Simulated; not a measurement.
Level of theory: DFT PBE, scalar-relativistic, plane waves, PAW. All cells share a 420 eV cutoff and Γ-centred k meshes spaced at most about 0.3 Å⁻¹ (about 0.25 or finer for metals, 2π included). No spin polarisation.

Temperature and zero-point effects are left out.

Two relaxed structures of Hf₂TaN₂:

A.

```xyz
5
Lattice="1.5646 0.9033 8.2456 -1.5646 0.9033 8.2456 0.0000 -1.8067 8.2456" Properties=species:S:1:pos:R:3 pbc="T T T"
Hf    0.0000    0.0000   13.8911
Hf    0.0000    0.0000   10.8458
Ta    0.0000    0.0000    0.0000
N     0.0000    0.0000   17.7441
N     0.0000    0.0000    6.9928
```

B.

```xyz
5
Lattice="-2.1331 2.1331 4.9478 2.1331 -2.1331 4.9478 2.1331 2.1331 -4.9478" Properties=species:S:1:pos:R:3 pbc="T T T"
Hf    2.1331    0.0000    2.4739
Hf    0.0000    2.1331    2.4739
Ta    0.0000    0.0000    0.0000
N     0.0000    0.0000    2.0334
N     0.0000    0.0000    7.8622
```

Problem. Which form is favoured at zero pressure, and by what margin per atom?

Solution. A is lower, by 278 meV/atom. A has space group R-3m (No. 166), 14.0 Å³/atom and no gap on its mesh; B has space group I4/mmm (No. 139), 18.0 Å³/atom and no gap. Counting N atoms around Hf and Ta (those within 1.25 times the shortest such distance or 1.15 times the sum of covalent radii, 1.27 where that leaves under three), A has Hf 3, Ta 6 and B has Hf 4, Ta 2. The denser one is the lower, and pressure would at first widen the difference. In A, Hf is surrounded by 3 N at 2.25 Å, 7 Hf at 3.05–3.13 Å and 3 Ta at 3.17 Å; around Ta lie 6 N at 2.20 Å, 6 Ta at 3.13 Å and 6 Hf at 3.17 Å; N has 3 Ta at 2.20 Å and 3 Hf at 2.25 Å. In B, Hf is surrounded by 4 N at 2.18 Å, 4 Hf at 3.02 Å and 4 Ta at 3.27 Å; Ta has 2 N at 2.03 Å and 8 Hf at 3.27 Å; around N lie 1 Ta at 2.03 Å and 4 Hf at 2.18 Å. Both come from invented guesses.

Spin–orbit coupling, which can matter for Hf and Ta, is left out. Cells relaxed within their symmetry can be saddle points.
